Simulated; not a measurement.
The elements of this relaxed trial crystal are hidden behind letters.

```
lattice vectors (Å)
   3.5021    0.0000    0.0000
  -1.7510    3.0329    0.0000
   0.0000    0.0000    6.2516
fractional positions
X 0.3333 0.6667 0.2500
X 0.6667 0.3333 0.7500
Z 0.3333 0.6667 0.5945
Z 0.6667 0.3333 0.0945
Z 0.3333 0.6667 0.9055
Z 0.6667 0.3333 0.4055
```

Level of theory: DFT PBE, scalar-relativistic, plane waves, PAW, and for the lanthanide a 4f-in-core norm-conserving potential. Settings of the last relaxation (6-atom cell): 690 eV, 12×12×6 k points, Gaussian smearing of 0.10 eV, no spin polarisation.

| Item | Value |
| --- | --- |
| Space group | P6_3/mmc (No. 194) |
| Conventional cell | a = 3.502 Å, c = 6.252 Å |
| Volume per atom | 11.07 Å³ |
| Density | 8.55 g/cm³ |
| Energy over the elements | −0.48 eV/atom |
| Gap on the 12×12×6 mesh of the 6-atom cell | 0 eV (a metal) |

Energies are uncorrected and count from the elements' standard states at the same level.

Problem. X is a lanthanide and Z is an s-block element of period 1. Which elements are they?

Solution. X = Tm, Z = H, so the formula is TmH2. Density times volume gives a mean mass of 8.55 × 11.07/1.6605 = 57.0 u per atom, and this set has 57.0 u. Among the elements that the hints allow, noble gases aside, only these give it. Tm is surrounded by 8 H at 2.15–2.24 Å; H has 1 H at 1.94 Å, 4 Tm at 2.15–2.24 Å and 3 H at 2.34 Å.

A later test with randomly moved atoms came back to the same energy, though modes that don't fit the test's cell weren't probed. Another cell of TmH2 relaxed alike, in Fm-3m, lies 210 meV/atom lower, so this cell isn't the stable form at this level.

The lanthanide is trivalent by construction, without f bands, f moments or other valences. The reference runs of the other elements, and any phases without the lanthanide, used 420 eV, which shifts energies against them by under 10 meV/atom. The lanthanide's reference is the lowest of its hcp, dhcp and fcc cells.

Wall time of the runs, where recorded: PBE single point (6 atoms), 2.6 s; PBE cell relaxation (4 runs, 3 to 6 atoms), 14 to 49 s each. They ran on one thread of Arm Neoverse V1. Launch command: `dft run input.yaml --threads 1 --pin off --max-ram 2560MiB --backend cpu --events-out ev --progress --plain --runs-dir out`. Each time covers all that its run computed. The hosts were shared, so the times are rough. The program was a development build.
